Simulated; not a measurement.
# Structure optimisation: iron, omega (AlB2-type)

Computed with DFT, BLYP, plane waves (420 eV) with PAW, scalar-relativistic. The PAW files were generated under PBE, with cores re-solved for the functional.

k-point mesh 9×9×13, Fermi-Dirac smearing 0.05 eV, starting moments 2.50 ×3 μB. Cell and atoms relax.

Starting structure:

```yaml
crystal:
  lattice:
    - [4.052459318, 0.0, 0.0]
    - [-2.026229659, 3.5095327172, 0.0]
    - [0.0, 0.0, 2.4841575619]
  atoms:
    - { symbol: Fe, position: [0.0, 0.0, 0.0], spin: 2.5 }
    - { symbol: Fe, position: [0.3333333333, 0.6666666667, 0.5], spin: 2.5 }
    - { symbol: Fe, position: [0.6666666667, 0.3333333333, 0.5], spin: 2.5 }
hamiltonian:
  xc: blyp
  pseudopotentials:
    kind: paw
    paw:
      Fe: "pseudopotentials/Fe.paw"
basis:
  ecutwfc: 420
  fft_grid_basis: typed
kpoints:
  mp_grid: { grid: [9, 9, 13], shift: [0, 0, 0] }
magnetization:
  spin_polarized: true
scf:
  occupations: { method: fermi_dirac, width: 0.05 }
relax:
  max_steps: 60
  f_tol: 0.01
  cell: {}
output:
  write_density: true
  write_potential: true
  elf: true
  volumetric_format: npy
```

Problem. What cell does the relaxation end in?

Solution. P6/mmm (spin ignored) with a = 4.248 Å, c = 2.410 Å (c/a = 0.567); 12.55 Å³ per atom against 11.78 at the start (6.6 %).

Problem. How much energy does the relaxation gain?

Solution. 67.1 meV per atom.

Path of the relaxation (the plane waves are chosen anew near the end, which can shift the energy a little):

```csv
step,E − E(final) (meV/atom),V (Å³/atom),P (GPa),max force (eV/Å)
0,67.05,11.777,7.97,0.000
1,23.49,12.071,5.57,0.000
2,7.65,12.744,-2.40,0.000
3,1.79,12.542,-0.20,0.000
4,1.77,12.524,-0.02,0.000
5,0.05,12.524,0.31,0.000
6,0.02,12.553,0.03,0.000
7,0.00,12.553,0.03,0.000
```

Problem. Which magnetic state does it end in?

Solution. ferromagnetic, net 2.52 μB per atom; moments 2.63, 2.48 ×2 μB.

The BLYP relaxation behind this (3 atoms in its input) took 66 s (wall time) on 2 threads of Arm Neoverse V1. The host was shared, so the time is rough. The program was a development build.
